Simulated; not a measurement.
**Slab of fcc Al (111), 4 layers**

The slab is cut from the fcc crystal, the stable phase, as relaxed on PAW files (16.50 Å³/atom), with 16 Å of vacuum and a dipole correction:

```
CELL_PARAMETERS angstrom
2.85749 0.00000 0.00000
-1.42874 2.47465 0.00000
0.00000 0.00000 22.99940
ATOMIC_POSITIONS crystal
Al 0.00000 0.00000 0.34784
Al 0.33333 0.66667 0.44928
Al 0.66667 0.33333 0.55072
Al 0.00000 0.00000 0.65216
```

All numbers are PBE results (scalar-relativistic) from the program, with a Γ-centred 16×16×1 k mesh, Fermi–Dirac smearing of 0.08 eV, no spin polarisation. Methods: LAPW: all electrons, basis error target 1 meV/atom; PAW: frozen-core files, cutoff 420 eV.

The bulk energy comes from a cell in the slab's orientation on a 16×16×6 mesh. The surface energy is (E(slab) − N·E(bulk))/2A at zero smearing, the mean of both faces; thin slabs carry quantum-size effects.

Problem. As cut, the LAPW slab lies 0.758 eV above 4 atoms of bulk. What surface energy is that?

Solution. Over two faces of 7.07 Å² it is 53.6 meV/Å², and times 16.02 J/m² per eV/Å² that gives γ = 0.859 J/m².

| method | γ as cut (J/m²) | γ relaxed (J/m²) | Φ as cut (eV) | Φ relaxed (eV) |
| --- | --- | --- | --- | --- |
| LAPW | 0.859 | 0.857 | 4.04 | 4.04 |
| PAW | 0.859 | 0.857 | 4.04 | 4.04 |

Problem. How do the spacings between the planes relax?

Solution. From the bottom face up: d12 +1.2 % of 2.333 Å, d23 -0.2 % of 2.333 Å, d34 +1.2 % of 2.333 Å.

Problem. What changes if the images along the normal are cut off in place of the dipole correction?

Solution. LAPW then gives: no gap, work function 4.04 eV; PAW: no gap, work function 4.05 eV.

Problem. A field of 0.3 V/Å is applied along the normal, atoms held. What follows?

Solution. LAPW finds an induced dipole of 0.1240 e·Å a cell (PAW 0.1239), that is 10.57 Å for 4πα over the area, against 7.05 Å between the outer atoms.

Problem. A 2p core hole is made on one atom of each kind in every 1×1 cell (PAW hole dataset, neutral cell, valence without spin). What does it cost by layer?

Solution. layer 1 73.04 eV, layer 2 72.99 eV. Shifts between layers mean more than the absolute values, and a whole layer of holes screens otherwise than one hole.

Problem. In the relaxed 1×1 cell, replace the outer, then the middle Al by Si, which changes a whole layer. What shift does this Z+1 picture give?

Solution. E(outer) − E(middle) = +0.01 eV by LAPW and +0.01 eV by PAW; a positive value puts the surface line at higher binding energy.

Cost: 15 timed runs behind this (inputs of 3 to 4 atoms) needed 3.3 to 21 s of wall time each (median 13 s), on one thread of Intel Xeon Platinum 8488C (Sapphire Rapids). Launch command: `dft run input.yaml --threads 1 --pin off --max-ram 3584MiB --backend cpu --events-out ev --progress --plain --runs-dir out`. The hosts were shared, so the times are rough. The program was a development build.
